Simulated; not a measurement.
Method: DFT PBE, scalar-relativistic, plane waves, PAW. Settings: cutoff 420 eV, Γ-centred meshes spaced at most about 0.3 Å⁻¹, and about 0.25 Å⁻¹ or finer for metals (2π included), Gaussian smearing. No spin polarisation.

Temperature and zero-point effects are left out.

Question: Which of these relaxed structures of Zr₃GeTe₄ is the lowest in energy?
A.

```
CELL_PARAMETERS angstrom
1.95680 1.12976 18.14060
-1.95680 1.12976 18.14060
0.00000 -2.25952 18.14060
ATOMIC_POSITIONS crystal
Zr 0.19561 0.19561 0.19561
Zr 0.80439 0.80439 0.80439
Zr 0.00000 0.00000 0.00000
Ge 0.50000 0.50000 0.50000
Te 0.10394 0.10394 0.10394
Te 0.89606 0.89606 0.89606
Te 0.29969 0.29969 0.29969
Te 0.70031 0.70031 0.70031
```

B.

```
CELL_PARAMETERS angstrom
3.80727 0.00000 0.00000
-1.90363 3.29719 0.00000
0.00000 0.00000 15.91453
ATOMIC_POSITIONS crystal
Zr 0.00000 0.00000 0.50000
Zr 0.00000 0.00000 0.25405
Zr 0.00000 0.00000 0.74595
Ge 0.00000 0.00000 0.00000
Te 0.33333 0.66667 0.86833
Te 0.33333 0.66667 0.37755
Te 0.66667 0.33333 0.13167
Te 0.66667 0.33333 0.62245
```

C.

```
CELL_PARAMETERS angstrom
3.93618 0.00000 0.00000
0.00000 3.95499 0.00000
0.00000 0.00000 13.33015
ATOMIC_POSITIONS crystal
Zr 0.00000 0.50000 0.65881
Zr 0.50000 0.50000 0.41741
Zr 0.50000 0.00000 0.80028
Ge 0.00000 0.00000 0.12688
Te 0.00000 0.00000 0.34319
Te 0.00000 0.50000 0.88718
Te 0.50000 0.50000 0.18554
Te 0.50000 0.00000 0.58071
```

Answer: A. The next of these, B, lies 246 meV/atom higher. Forms: A R-3m; B P-3m1; C Pmm2. Counting Ge or Te atoms around Zr (for each partner element, those within 1.25 times its shortest distance or 1.15 times the sum of covalent radii, where it is the nearest in units of that sum or under 1.3; a slash parts the counts of unlike sites): A has Zr 6; B has Zr 6; C has Zr 5/7. All come from invented guesses.

No dispersion correction is applied, so the spacing and binding between layers, chains or molecules are poorly described (R-3m, Pmm2), and this can change margins and order among such cells. These runs have no spin–orbit coupling, which can matter for Te. Cells relaxed within their symmetry can be saddle points. Some candidate types were left out of the draw beforehand, so a known form may be missing.
